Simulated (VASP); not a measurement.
The system is SmS.

```xyz
2
Lattice="4.0215 0.0000 0.0000 -2.0107 3.4827 0.0000 0.0000 0.0000 3.9247" Properties=species:S:1:pos:R:3 pbc="T T T"
Sm    0.0000    0.0000    0.0000
S     2.0107    1.1609    1.9624
```

Measurements of this composition are mostly on another form, of space group No. 225.

Base run:

- Program: VASP 6.6.1
- Functional: r2SCAN
- Potentials or basis: VASP PAW PBE potentials, release 64 (Sm, S)
- Cutoff: 520 eV
- k mesh: 6 × 6 × 5
- Occupations: gaussian, width 0.05 eV
- Spin: collinear spin, random start
- Starting moments: [4.9, 0.0] μB
- Hubbard terms: Sm f U = 6 eV

Its results: band gap on the k mesh 0.19 eV, direct; pressure -0.8 GPa; net moment 6.00 μB per cell; site moments Sm +5.66; S -0.07 μB.

Task: The run is repeated on the same cell with these changes: hubbard terms from Sm f U = 6 eV to Sm f U = 3 eV; moments at the start from [4.9, 0.0] to [-3.46, 0.0]. What comes out?

Result: Band gap on the k mesh none (metal or under the smearing width); pressure -4.9 GPa; net moment -6.00 μB per cell; site moments Sm -5.44; S +0.08 μB.

Caveats: the magnetic or orbital state may not be the lowest; the PAW data sets were made with another functional, which shifts forces and pressure a little; spin-orbit coupling is left out, which moves the levels of the heavy elements; an odd mesh through Γ misses points on the zone boundary, where band edges often lie (some runs).

Not every run made on this cell is shown here.

Time and hardware: of two timed runs behind this (r2SCAN+U single point; inputs of 2 atoms), the shorter took 3.1 min of wall time and the longer 4.9 min, on one MPI rank of Intel Xeon 6975P-C (Granite Rapids). Launch command: `mpirun -np 1 vasp_std > vasp.out`. The hosts were shared, so the times are rough.
